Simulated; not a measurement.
A relaxed cell of NbTlTe₂ is given with its symmetry left out. The cell was found from a structure generator's guess, not taken from experiment.

Level of theory: DFT PBE, scalar-relativistic, plane waves, PAW. Cutoff 420 eV, Γ-centred mesh, Gaussian smearing, no spin polarisation.

```xyz
4
Lattice="4.0816 0.0000 0.0000 -2.0408 3.5347 0.0000 0.0000 0.0000 9.9205" Properties=species:S:1:pos:R:3 pbc="T T T"
Nb    0.0000    2.3565    0.3660
Tl    2.0408    1.1782    5.0938
Te    0.0000    2.3565    3.0007
Te    2.0408    1.1782    8.9005
```

Energies over the elements count from the elements' standard structures at the same level, with no fitted energy shifts.

(1) What space group does it have?

(2) What is its formation energy per atom?

(3) Is it a metal?

(4) From what recipe could a structure generator have reached it?

Results:

(1) P3m1 (No. 156). Conventional cell: a = 4.082 Å, c = 9.921 Å. Around Nb lie 4 Te at 2.63–2.73 Å; around Tl lie 3 Te at 3.15 Å, 1 Te at 3.81 Å and 6 Tl at 4.08 Å; around Te on its first site lie 1 Nb at 2.63 Å and 3 Tl at 3.15 Å; Te on its second site is surrounded by 3 Nb at 2.73 Å and 1 Tl at 3.81 Å.

(2) +0.06 eV/atom. The separate elements lie lower, so it is unstable against them.

(3) Yes, bands cross the Fermi level on the 12×12×6 mesh.

(4) One such recipe: ordered mixture on the cation sites of wurtzite (P3m1, No. 156). Other recipes can lead to the same cell.

The last run used a 12×12×6 mesh (in the run's order of axes) for its 4-atom cell and Gaussian smearing of 0.10 eV. No dispersion correction is applied, so the spacing and binding between layers, chains or molecules are poorly described. These runs have no spin–orbit coupling, which can matter for Te and Tl. The reference form of Te is held partly by dispersion forces, which this level lacks. Symmetry constrained the relaxation, so the result can be a saddle point.

Wall-clock times with 4 atoms in the input, where recorded: PBE single point (2 runs), 14 to 63 s each; PBE cell relaxation (2 runs), 3.9 to 9.7 min each. They ran on one thread of Arm Neoverse N1. Launch command: `dft run input.yaml --threads 1 --pin off --max-ram 2560MiB --backend cpu --events-out ev --progress --plain --runs-dir out`. The times give a sense of scale, and aren't a controlled comparison. The hosts were shared, so the times are rough. The program was a development build.
